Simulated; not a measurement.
# LuIO: input and output

The input, for the program (plane waves, PAW):

```yaml
crystal:
  lattice:
    - [3.969129, -0.008334, 0.014276]
    - [-0.008334, 3.918785, 0.004182]
    - [0.033999, 0.009959, 9.400967]
  atoms:
    - { symbol: Lu, position: [0.75226, 0.76342, 0.380197] }
    - { symbol: Lu, position: [0.232076, 0.248501, 0.611715] }
    - { symbol: I, position: [0.255019, 0.248566, 0.16227] }
    - { symbol: I, position: [0.765582, 0.751923, 0.816477] }
    - { symbol: O, position: [0.753047, 0.259396, 0.48449] }
    - { symbol: O, position: [0.236147, 0.740329, 0.496974] }
kpoints:
  mp_grid: { grid: [5, 5, 2], shift: [0.5, 0.5, 0.5] }
magnetization:
  spin_polarized: false
scf:
  occupations: { method: methfessel_paxton, width: 0.2573 }
  lower_state_search: "off"
  max_iter: 200
hamiltonian:
  pseudopotentials: { kind: paw }
  xc: r2scan
basis:
  ecutwfc: 500
  fft_grid_basis: typed
output:
  forces: true
  stress: true
  eigenvalues: true
  populations: true
  elf: true
  write_potential: true
  volumetric_format: npy
  dos:
    e_range: [-12, 8]
    de: 0.05
    projected: { site_lists: { I: [I], Lu: [Lu], O: [O] } }
checkpoint:
  read: saved_state
```

The run starts from an earlier solution of this cell. 

Excerpt of what it printed:

```
SCF iter   1: F=—  Δρ=1.46e-3  dr2=5.54e-3  dr2_τ=5.51e-4
SCF iter   2: F=—  S|Δr|=    0.00e0  Δρ=7.33e-4  dr2=1.00e-3  dr2_τ=1.42e-4
SCF iter   3: F=—  S|Δr|=    0.00e0  Δρ=2.34e-4  dr2=8.72e-5  dr2_τ=1.26e-5
SCF iter   4: F=—  S|Δr|=    0.00e0  Δρ=1.11e-4  dr2=1.87e-5  dr2_τ=1.86e-6
SCF iter   5: F=—  S|Δr|=    0.00e0  Δρ=5.68e-5  dr2=3.74e-6  dr2_τ=5.45e-7
SCF iter   6: F=—  S|Δr|=    0.00e0  Δρ=3.18e-5  dr2=8.87e-7  dr2_τ=1.44e-7
SCF iter   7: F=—  S|Δr|=    0.00e0  Δρ=9.09e-6  dr2=1.28e-7  dr2_τ=9.73e-9
SCF iter   8: F=-45692.6156 eV  S|Δr|=    0.00e0  Δρ=2.23e-6  dr2=7.65e-9  dr2_τ=4.36e-10
Free energy (F): -45692.6156 eV
Harris-Foulkes:  -45692.6156 eV  (|F-HF|=6.61e-9)
Internal energy: -45692.6156 eV  (E = F + TS)
E sigma→0 (E₀):  -45692.6156 eV
Fermi energy:    10.1575 eV
--- Per-component energies (eV) ---
  E_band       = -910.9199
  E_kinetic    = 1562.9870
  E_local      = -23273.3421  (includes V_loc(G=0)·N_el)
  E_nonlocal   = 1053.9510
  E_hartree    = 10479.5095
  E_xc         = -818.6925
  E_vxc        = -1075.9124  (∫ρ·V_xc dr)
  E_paw        = -24762.9838  (= ΣΔE_a)
  E_vpaw       = -199.2110  (= ΣTr[D̂ρ^β])
  E_aug_tail   = 0.0021  (compensation charges beyond the density's cutoff)
  E_vtau       = 61.5863  (kinetic-family band-sum trace: ∫τ·v_τ [+ j·A + Jᵃ·Aᵃ] dr)
  E_ewald      = -9935.4840
  E_core_change = 1.4373  (= ΣΔE_core)
  E_smearing   = 0.0000  (= −TS)
--- Forces (eV/Å), atoms counted from 1 ---
  atom   1  Lu    -0.1979    -0.2445     0.0584
  atom   2  Lu     0.1369     0.0161    -1.1767
  atom   3  I     -0.0026    -0.0289     0.6186
  atom   4  I     -0.0566    -0.0048    -0.4067
  atom   5  O     -0.3756    -0.3583     0.8657
  atom   6  O      0.4959     0.6205     0.0407
--- Stress (GPa, compression-positive) ---
       -5.9138       0.2635       0.2875
        0.2635      -4.2527       0.4681
        0.2875       0.4681      -4.2655
  P = ⅓ Tr σ = -4.8107 GPa (-48.107 kbar)
--- Löwdin populations: 6 sites ---
  site symbol       q [e]
     0     Lu     23.9785
     1     Lu     23.9870
     2      I     17.2662
     3      I     17.1994
     4      O      6.6902
     5      O      6.6928
  spilling = 0.0019 (of n_electrons = 96.0000)
```

Origin: a strained cell with displaced atoms, so it need not be a known compound. Caveats: wide smearing.

The run behind this (6 atoms in its input) took 70 s on 2 threads (processor not recorded). The program was a development build.
